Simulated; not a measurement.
The calculation used DFT PBE, scalar-relativistic, plane waves, PAW. All cells share a 420 eV cutoff and Γ-centred k meshes spaced about 0.3 Å⁻¹ or finer (0.25 for metals, 2π included). No spin polarisation.

Relaxed forms of GeAs2:

Cell 1.

Space group P-3m1 (No. 164). a = 3.777 Å, b = 3.777 Å, c = 12.569 Å, α = 90.00°, β = 90.00°, γ = 120.00°
| atom | site | symmetry | x | y | z |
| --- | --- | --- | --- | --- | --- |
| Ge | 2c | 3m. | 0.0000 | 0.0000 | 0.0986 |
| As | 2d | 3m. | 0.3333 | 0.6667 | 0.1903 |
| As | 2d | 3m. | 0.3333 | 0.6667 | 0.5533 |

Cell 2.

Space group P-42_1m (No. 113). a = 5.267 Å, b = 5.267 Å, c = 5.624 Å, α = 90.00°, β = 90.00°, γ = 90.00°
| atom | site | symmetry | x | y | z |
| --- | --- | --- | --- | --- | --- |
| Ge | 2a | -4.. | 0.5000 | 0.5000 | 0.0000 |
| As | 4e | ..m | 0.8338 | 0.3338 | 0.2732 |

Problem. How do gap and energy differ between these forms?

Solution. Gaps on the mesh: 1.06 eV for cell 2, none for cell 1. Lowest in energy is cell 2; cell 1 lies 36 meV/atom higher. The lowest form also has the widest gap. Counting As atoms around Ge (those within 1.25 times the shortest such distance or 1.15 times the sum of covalent radii): cell 1 (P-3m1, 25.9 Å³/atom) has Ge 3 and Ge–Ge pairs (shortest 2.48 Å) and As–As nets (shortest 2.56 Å); cell 2 (P-42_1m, 26.0 Å³/atom) has Ge 4 and As–As pairs (shortest 2.48 Å).

Gaps are read on each cell's k mesh and can be smaller between its points; Kohn–Sham gaps at this level usually fall short of measured ones, and a small gap can close altogether. No dispersion correction is applied, so the spacing and binding between layers, chains or molecules are poorly described (P-3m1, P-42_1m), and this can change margins and order among such cells. With atoms moved at random, cell 2 came back. Cell 1 had no clear such test and can be a saddle point. Some candidate types were left out of the draw beforehand, so a known form may be missing.

Both forms satisfy simple valence rules, so electron count alone does not explain why only one has a gap. In cell 2, germanium forms four bonds to arsenic, and the As–As pairs complete three bonds at each arsenic. Cell 1 is better read as an intergrowth: GeAs slabs built on Ge–Ge pairs alternate with buckled arsenic sheets like those in grey arsenic. Its missing gap therefore probably reflects overlap between filled and empty bands, through contact between the layers or their relative alignment, rather than unsatisfied bonds.

Cell 2 also replaces some Ge–Ge and As–As bonds with Ge–As bonds. This may contribute to its 36 meV/atom advantage, but the two elements differ little in electronegativity, and unequal interlayer attraction missing from the energies could matter as much. Two structures cannot establish a general link between stability and gap width. Nor is cell 2 shown to be the ground state, since the known orthorhombic layered form of GeAs2, which also has tetrahedral germanium and three-bonded arsenic, is not among the cells compared.

Wall time of the runs, where recorded: PBE cell relaxation (2 runs, 6 atoms), 2.9 to 4.1 min each on one thread; PBE phonon run, 5.3 min on 3 threads. They ran on Intel Xeon at 2.7 GHz. Launch command of the longest: `dft run input.yaml --threads 3 --pin off --max-ram 7680MiB --backend cpu --events-out ev --progress --plain --runs-dir out`. Each time covers all that its run computed. The hosts were shared, so the times are rough. The program was a development build.
